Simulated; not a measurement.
## Structure optimisation: manganese, hcp

Theory: DFT, revPBE, plane waves (420 eV) with PAW, scalar-relativistic. The PAW files were generated under PBE, with cores re-solved for the functional.

k-point mesh 14×14×8, Fermi-Dirac smearing 0.05 eV, starting moments 3.00, -3.00 μB. Cell and atoms relax.

Starting structure:

```
Mn
1.0
     2.55179    0.00000    0.00000
    -1.27589    2.20991    0.00000
     0.00000    0.00000    4.16707
Mn
2
Direct
  0.33333 0.66667 0.25000
  0.66667 0.33333 0.75000
```

The pressure at the start is -10.8 GPa. By how much does the volume change?

From 11.75 to 10.97 Å³ per atom, -6.6 %. The final cell has a = 2.499 Å, c = 4.057 Å (c/a = 1.624).

How much energy does the relaxation gain?

29.5 meV per atom.

Path of the relaxation (the plane waves are chosen anew near the end, which can shift the energy a little):

```tsv
step	E − E(final) (meV/atom)	V (Å³/atom)	P (GPa)	max force (eV/Å)
0	29.51	11.750	-10.83	0.000
1	6.45	11.320	-5.78	0.000
2	0.44	10.856	2.31	0.000
3	-0.34	10.984	-0.20	0.000
4	-0.36	10.973	0.00	0.000
5	0.00	10.973	0.03	0.000
```

Which magnetic state does it end in?

antiferromagnetic, largest moment 0.70 μB in the atomic sphere; moments 0.70, -0.70 μB.

Run time: the revPBE relaxation behind this (2 atoms in its input) took 38 s on 2 threads of Intel Xeon Platinum 8375C (Ice Lake). Command: `dft run input.yaml --threads 2 --pin off --max-ram 5120MiB --backend cpu --events-out ev --progress --plain --runs-dir out`. The host was shared with other jobs. The program was a development build.
